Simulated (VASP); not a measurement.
# MgS: G0W0 on PBE, by tags set and frequency points

MgS, F-43m (no. 216), 2 atoms in the cell. PBE, GW; PAW potentials S_GW, Mg_GW (PBE set).

| Tags set | Frequency points | Quasiparticle gap on the mesh (eV) | Gap of the starting point on the mesh (eV) | Quasiparticle gap at the zone centre (eV) | Starting gap at the zone centre (eV) | Correction of the gap between the band edges on the mesh (eV) |
|---|---|---|---|---|---|---|
| NOMEGA = 48, OMEGAMAX left out | 48 | 5.12 | 3.44 | 5.12 | 3.44 | 1.68 |
| NOMEGA = 48, OMEGAMAX = 30 | 48 | 5.16 | 3.44 | 5.16 | 3.44 | 1.72 |
| NOMEGA = 96, OMEGAMAX left out | 96 | 5.12 | 3.44 | 5.12 | 3.44 | 1.68 |
| NOMEGA = 96, OMEGAMAX = 30 | 96 | 5.11 | 3.44 | 5.11 | 3.44 | 1.67 |
| NOMEGA = 96, OMEGAMAX = 20 | 96 | 5.11 | 3.44 | 5.11 | 3.44 | 1.67 |
| NOMEGA = 96, OMEGAMAX = 60 | 96 | 5.15 | 3.44 | 5.15 | 3.44 | 1.71 |
| NOMEGA = 200, OMEGAMAX left out | 200 | 5.13 | 3.44 | 5.13 | 3.44 | 1.69 |
| NOMEGA = 200, OMEGAMAX = 30 | 200 | 5.11 | 3.44 | 5.11 | 3.44 | 1.67 |

Limits: the gaps are those between levels on the mesh, so a band edge that lies off it isn't seen.

## Input of the first row

INCAR.step1:
```
SYSTEM = MgS
PREC = Accurate
ENCUT = 300
ISMEAR = 0
SIGMA = 0.05
LASPH = .True.
LREAL = .False.
GGA = PE
ALGO = Normal
EDIFF = 1E-8
NELM = 150
LWAVE = .True.
LCHARG = .False.
KPAR = 4
```

INCAR.step2, as INCAR.step1 but for:
```
- ALGO = Normal
- NELM = 150
+ ALGO = Exact
+ NELM = 1
+ ISTART = 1
+ NBANDS = 212
+ LOPTICS = .True.
```

INCAR.step3:
```
SYSTEM = MgS
PREC = Accurate
ENCUT = 300
ISMEAR = 0
SIGMA = 0.05
LASPH = .True.
LREAL = .False.
GGA = PE
ALGO = EVGW0
NBANDS = 212
NBANDSGW = 8
ENCUTGW = 160
NOMEGA = 48
PRECFOCK = Fast
ISTART = 1
LWAVE = .False.
LCHARG = .False.
NELMGW = 1
KPAR = 4
```

KPOINTS:
```
k-points
0
Gamma
  4 4 4
```

POSCAR:
```
MgS
1.0
    0.0000000000      2.8331200468      2.8331200468
    2.8331200468      0.0000000000      2.8331200468
    2.8331200468      2.8331200468      0.0000000000
S Mg
1 1
Direct
    0.2500000000      0.2500000000      0.2500000000
    0.0000000000      0.0000000000      0.0000000000
```

Commands (each step's output is kept before the next begins):
```
cat potpaw_PBE.64/S_GW/POTCAR potpaw_PBE.64/Mg_GW/POTCAR > POTCAR
cp INCAR.step1 INCAR
mpirun -np 4 vasp_std > vasp.out
cp INCAR.step2 INCAR
mpirun -np 4 vasp_std > vasp.out
cp INCAR.step3 INCAR
mpirun -np 4 vasp_std > vasp.out
```

Changes of the last row against the first:
```
(step 3)
- NOMEGA = 48
+ NOMEGA = 200
+ OMEGAMAX = 30
```

VASP 6.6.1 took 38 s on 4 cores (Intel Xeon Platinum 8259CL @ 2.50GHz (Skylake/Cascade Lake)), a shared host.
